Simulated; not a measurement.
# Relaxing strontium (beta-Sn type)

The calculation used an electronic-structure code, DFT, PBE, plane waves (420 eV) with PAW, scalar-relativistic.

k-point mesh 9×9×6, Fermi-Dirac smearing 0.1 eV, no spin polarisation. Cell and atoms relax.

Starting structure:

```xyz
2
Lattice="-3.7833 3.7833 2.0657 3.7833 -3.7833 2.0657 3.7833 3.7833 -2.0657" Properties=species:S:1:pos:R:3 pbc="T T T"
Sr    0.0000    0.0000    0.0000
Sr    0.0000    3.7833    1.0329
```

**Question.** The pressure at the start is -0.4 GPa. By how much does the volume change?

**Answer.** From 59.14 to 56.02 Å³ per atom, -5.3 %. The final cell has a = 7.467 Å, c = 4.019 Å (c/a = 0.538).

**Question.** How much energy does the relaxation gain?

**Answer.** 5.1 meV per atom.

Path of the relaxation (the plane waves are chosen anew near the end, which can shift the energy a little):

| step | E − E(final) (meV/atom) | V (Å³/atom) | P (GPa) | max force (eV/Å) |
| --- | --- | --- | --- | --- |
| 0 | 5.11 | 59.135 | -0.43 | 0.000 |
| 1 | 2.69 | 58.305 | -0.32 | 0.000 |
| 2 | 0.00 | 55.947 | 0.01 | 0.000 |
| 3 | -0.03 | 56.019 | 0.00 | 0.000 |
| 4 | 0.00 | 56.019 | -0.01 | 0.000 |

The k-point mesh keeps fewer symmetry operations than the starting structure has, so the cell can leave it.

Run time: the PBE relaxation behind this (2 atoms in its input) took 82 s on one thread (processor not recorded). The program was a development build.
